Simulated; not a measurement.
The cell is an ordered 4-atom cell of AgTlS₂ on the wurtzite lattice (P3m1); cell and atoms were relaxed with r2SCAN. Ag is surrounded by 4 S at 2.49–2.63 Å; Tl is surrounded by 4 S at 2.49–2.66 Å; S is surrounded by 1 Ag at 2.63 Å and 3 Tl at 2.66 Å; S is surrounded by 1 Tl at 2.49 Å and 3 Ag at 2.49 Å.

Space group P3m1 (No. 156). a = 4.193 Å, b = 4.193 Å, c = 6.810 Å, α = 90.00°, β = 90.00°, γ = 120.00°

| atom | site | symmetry | x | y | z |
| --- | --- | --- | --- | --- | --- |
| Ag | 1b | 3m. | 0.3333 | 0.6667 | 0.9759 |
| Tl | 1c | 3m. | 0.6667 | 0.3333 | 0.5235 |
| S | 1b | 3m. | 0.3333 | 0.6667 | 0.3614 |
| S | 1c | 3m. | 0.6667 | 0.3333 | 0.8892 |

The questions ask for values computed with a PAW code on this geometry. The cell comes from a prototype generator: it can be a known phase or a hypothetical one. No magnetic order is allowed.

(1) What gap does r2SCAN give, and where are the band edges?

(2) How does the gap change from r2SCAN to LDA (12×12×4)?

(3) What does PBE give for the gap (12×12×4 mesh)?

(4) What does PBE+SOC give for the gap (12×12×4 mesh)?

(5) Roughly how does the cost of the PBE+SOC run (12×12×4) compare with r2SCAN's (12×12×4)?

Answers

(1) r2SCAN gives no gap: the lowest nominally empty band dips 0.28 eV below the top of the last filled one (its bottom at Γ–M (0.33 of the way from Γ), the top at Γ), so the cell is a metal or semimetal at this level.

(2) LDA gives no gap: the lowest nominally empty band dips 0.31 eV below the top of the last filled one (its bottom at Γ–M (0.33 of the way from Γ), the top at Γ), so the cell is a metal or semimetal at this level.

(3) PBE gives no gap: the lowest nominally empty band dips 0.31 eV below the top of the last filled one (its bottom at Γ–M (0.33 of the way from Γ), the top at Γ), so the cell is a metal or semimetal at this level.

(4) With PBE+SOC the bands overlap by 0.26 eV (counted from 1, band 44 peaks at Γ and band 45 bottoms out at Γ–M (0.33 of the way from Γ)): no gap. Spin-orbit coupling itself accounts for +0.053 eV.

(5) About 2.3 times as much (4 core-minutes against 100 core-seconds, on 2 threads of Arm Neoverse N1 (shared host)).

Only the levels marked +SOC include spin-orbit coupling.

Where an edge lies off the special points, it is a point of the mesh or the k point where a search put PBE's edge or least direct gap, reused for the other functionals, whose own edges may lie a little apart.
